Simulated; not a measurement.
Theory: DFT PBE, scalar-relativistic, plane waves, PAW. All cells share a 420 eV cutoff and Γ-centred k meshes spaced about 0.3 Å⁻¹ or finer (0.25 for metals, 2π included). No spin polarisation.

Relaxed structures of Mg₃CdSe₂O₂, with energies over the first row. Coordination counts O or Se atoms around Cd and Mg (for each partner element, those within 1.25 times its shortest distance or 1.15 times the sum of covalent radii, where it is the nearest in units of that sum or under 1.3; a slash parts the counts of unlike sites).

```json
{"#": "1", "form": "P-4m2", "sites": "Mg 1a, 2f; Cd 1d; Se 2g; O 2g", "V (Å³/atom)": "18.6", "coordination": "Mg 4, Cd 4", "ΔE (meV/atom)": "0"}
{"#": "2", "form": "P3m1", "sites": "Mg 1b, 1a, 1c; Cd 1a; Se 1b, 1c; O 1a, 1a", "V (Å³/atom)": "17.9", "coordination": "Mg 4/6, Cd 4", "ΔE (meV/atom)": "185"}
```

A further structure, relaxed alike:

```cif
data_structure
_symmetry_space_group_name_H-M 'P-4m2'
_symmetry_Int_Tables_number 115
_cell_length_a 4.1366
_cell_length_b 4.1366
_cell_length_c 10.2897
_cell_angle_alpha 90.000
_cell_angle_beta 90.000
_cell_angle_gamma 90.000
_cell_volume 176.07
loop_
_atom_site_label
_atom_site_type_symbol
_atom_site_symmetry_multiplicity
_atom_site_Wyckoff_symbol
_atom_site_fract_x
_atom_site_fract_y
_atom_site_fract_z
_atom_site_occupancy
Mg1 Mg 2 g 0.50000 0.00000 0.99640 1
Mg2 Mg 1 c 0.50000 0.50000 0.50000 1
Cd1 Cd 1 d 0.00000 0.00000 0.50000 1
Se1 Se 2 g 0.50000 0.00000 0.65968 1
O1 O 1 a 0.00000 0.00000 0.00000 1
O2 O 1 b 0.50000 0.50000 0.00000 1
```

Question: Where does it fall in the ranking, and at what energy?

Answer: It falls between rows 1 and 2, 144 meV/atom above row 1, with space group P-4m2 (No. 115) and 22.0 Å³/atom. Counting O or Se atoms around Cd and Mg, this cell and row 1 both have Mg 4, Cd 4. Mg on a site of symmetry 2mm has 4 O at 2.07 Å; Cd is surrounded by 4 Se at 2.64 Å and 4 Mg at 2.93 Å; around Se lie 2 Cd at 2.64 Å and 2 Mg at 2.64 Å; around O on its first site lie 4 Mg at 2.07 Å; 2 more sites not described.

No dispersion correction is applied, so the spacing and binding between layers, chains or molecules are poorly described (P-4m2 at 22.0 Å³/atom), and this can change margins and order among such cells. Trial moments fell under 0.15 μB along the way in P3m1; another start might hold them. Row 1 has imaginary phonons (to 68i cm⁻¹), so it is a saddle point at this level. A kick in its own cell came back all the same. Other cells relaxed within their symmetry can be saddle points.

Wall time of the runs, where recorded: PBE single point (2 runs, 8 atoms), 41 to 42 s each on one thread; PBE cell relaxation (3 runs, 8 atoms), 2.8 to 8.3 min each on one thread; PBE phonon run, 32 min on 3 threads. They ran on Arm Neoverse V1. Launch command of the longest: `dft run input.yaml --threads 3 --pin off --max-ram 7680MiB --backend cpu --events-out ev --progress --plain --runs-dir out`. Each time covers all that its run computed. The hosts were shared, so the times are rough. The program was a development build.
